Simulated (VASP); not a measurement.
# SnI2 in VASP: one cell, several levels of theory

One table from this session's results is given with a row withheld; the runs are named, their logs left out.

Code: VASP 6.6.1. PAW datasets, plane waves. Simulation only: spin-unpolarised, and no claim that this is the phase found in nature.

### The structure to begin with

The cell comes from an earlier relaxation with r2SCAN in another program.

The symmetry is Fm-3m (No. 225, cubic); a = 7.829 Å in the conventional setting, 39.99 Å³ an atom. Sn has 8 I at 3.39 Å; I has 4 Sn at 3.39 Å.

Coordinates:

```xyz
3
Lattice="0.0000 3.9144 3.9144 3.9144 0.0000 3.9144 3.9144 3.9144 0.0000" Properties=species:S:1:pos:R:3 pbc="T T T"
Sn    0.0000    0.0000    0.0000
I     1.9572    1.9572    1.9572
I     5.8716    5.8716    5.8716
```

Set-up of the first run:

INCAR

```
ENCUT = 520.000000
SIGMA = 0.020000
EDIFF = 1.00e-07
GGA = PE
PREC = Accurate
IBRION = -1
ISIF = 2
ISMEAR = -1
NBANDS = 21
NELM = 120
NSW = 0
LASPH = .TRUE.
LCHARG = .TRUE.
LELF = .TRUE.
LWAVE = .FALSE.
LREAL = .FALSE.
```

KPOINTS

```
KPOINTS created by Atomic Simulation Environment
0
Gamma
6 6 6
0 0 0
```

KPOINTS_OPT

```
special points
7
Reciprocal
0.0000000000 0.0000000000 0.0000000000 1
0.5000000000 0.0000000000 0.5000000000 1
0.5000000000 0.2500000000 0.7500000000 1
0.3750000000 0.3750000000 0.7500000000 1
0.5000000000 0.5000000000 0.5000000000 1
0.6250000000 0.2500000000 0.6250000000 1
0.2500000000 0.0000000000 0.2500000000 1
```

POSCAR

```
Sn I
 1.0000000000000000
    -0.0000000000000000    3.9144020073638610    3.9144020073638610
     3.9144020073638610   -0.0000000000000000    3.9144020073638610
     3.9144020073638610    3.9144020073638610   -0.0000000000000000
 Sn  I
   1   2
Cartesian
 -0.0000000000000000  0.0000000000000000  0.0000000000000000
  1.9572010036819305  1.9572010036819305  1.9572010036819305
  5.8716030110457913  5.8716030110457913  5.8716030110457913
```

Potentials: the recommended PBE PAW datasets, 28 valence electrons in the neutral cell.

On the command line:

```
> mpirun -np 1 vasp_std
```

Among the steps run: PBE at this geometry; Single point with r2SCAN; LDA; PBEsol at this geometry; PBE+SOC.

One of the session's tables, all rows but one given; the rest of the session is left out.

| level | gap (eV) | pressure (GPa) | unnamed code: gap (eV) | unnamed code: pressure (GPa) |
| --- | --- | --- | --- | --- |
| PBE | 1.44 | 0.32 | 1.45 | 0.33 |
| r2SCAN | 1.76 | -0.02 | 1.76 | 0.00 |
| LDA | 1.29 | -2.40 | 1.30 | -2.42 |
| PBEsol | ? | ? | ? | ? |
| PBE+SOC | 1.35 | 0.40 | 1.32 | 0.41 |

Q: Estimate the row for PBEsol from the others.

The run gave: gap (eV): 1.36; pressure (GPa): -1.46; the unnamed code: gap (eV): 1.37; the unnamed code: pressure (GPa): -1.47. In the column «gap (eV)» it lies between PBE+SOC (1.35) and PBE (1.44).

In words: The gap runs from 1.29 eV (LDA) to 1.76 eV (r2SCAN). Leaving spin-orbit runs aside: The pressure is highest with PBE (0.3 GPa) and lowest with LDA (-2.4 GPa), which orders the cells that they would relax to. The two programs agree on the gap within 0.03 eV, far less than the spread between functionals. Datasets and cutoffs are each program's own. VASP's cell holds 28 valence electrons and the unnamed code's 48. LDA means the Perdew–Zunger form in VASP and the Perdew–Wang form in the unnamed code.

Run times: 5 timed runs behind this (inputs of 3 atoms) took 52 s to 4.4 min of wall time each (median 58 s), on one MPI rank of Intel Xeon Platinum 8488C. Of these: LDA single point, 52 s; PBEsol single point, 56 s; PBE single point, 58 s; r2SCAN single point, 2.5 min. Launch command of the longest: `mpirun -np 1 vasp_ncl`. The times give a sense of scale, and aren't a controlled comparison. The hosts were shared with other jobs, which can slow a run.
